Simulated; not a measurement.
Computed with DFT PBE, scalar-relativistic, plane waves, PAW. All cells share a 420 eV cutoff and Γ-centred k meshes spaced about 0.3 Å⁻¹ or finer (0.25 for metals, 2π included). No spin polarisation.

Relaxed structures of In2TeBr4, with energies over the first row. Coordination counts Br atoms around In and Te (those within 1.25 times the shortest such distance or 1.15 times the sum of covalent radii; a plus sign parts nearer from farther groups; the shortest distance is added where it is long for a bond; a slash parts the counts of unlike sites).

```csv
#,form,sites,V (Å³/atom),coordination,ΔE (meV/atom)
1,Pm,"In 1b, 1b; Te 1a; Br 1a, 1a, 1b, 1b",39.4,"In 2/6 from 3.1 Å, Te 2",0
2,Pm,"In 1b, 1a; Te 1b; Br 1b, 1b, 1a, 1a",37.4,"In 1+2 from 3.1 Å/6, Te 2",75
3,C2/m,"In 4f; Te 2a; Br 4i, 4g",38.2,"In 8 from 3.5 Å, Te 4",107
4,Fmmm,In 8c; Te 4b; Br 16n,37.7,"In 8 from 3.4 Å, Te 4",130
```

A further structure, relaxed alike:

Space group I4/mmm (No. 139). a = 7.832 Å, b = 7.832 Å, c = 8.599 Å, α = 90.00°, β = 90.00°, γ = 90.00°
```csv
atom,site,symmetry,x,y,z
In,4d,-4m2,0.0000,0.5000,0.2500
Te,2a,4/mmm,0.0000,0.0000,0.0000
Br,8h,m.2m,0.2513,0.2513,0.0000
```

Q: Where does it fall in the ranking, and at what energy?

A: It falls between rows 2 and 3, 101 meV/atom above row 1, with space group I4/mmm (No. 139) and 37.7 Å³/atom. Counting Br atoms around In and Te, this cell has In 8 from 3.5 Å, Te 4 and row 1 has In 2/6 from 3.1 Å, Te 2. In is surrounded by 8 Br at 3.51 Å, 2 In at 4.30 Å and 4 Te at 4.47 Å; Te has 4 Br at 2.78 Å and 8 In at 4.47 Å; Br has 1 Te at 2.78 Å and 4 In at 3.51 Å.

Weakly bound directions are ill-defined at this level, which has no dispersion term (Pm at 37.4 Å³/atom), and this can change margins and order among such cells. These runs have no spin–orbit coupling, which can matter for Te. Cells relaxed within their symmetry can be saddle points.

Time and hardware: 5 of the runs behind this (PBE cell relaxation; inputs of 7 atoms) needed 3.6 to 19 min of wall time each (median 7 min), on one thread of AMD EPYC (Zen 3). Launch command: `dft run input.yaml --threads 1 --pin off --max-ram 2560MiB --backend cpu --events-out ev --progress --plain --runs-dir out`. The hosts were shared with other jobs. The program was a development build.
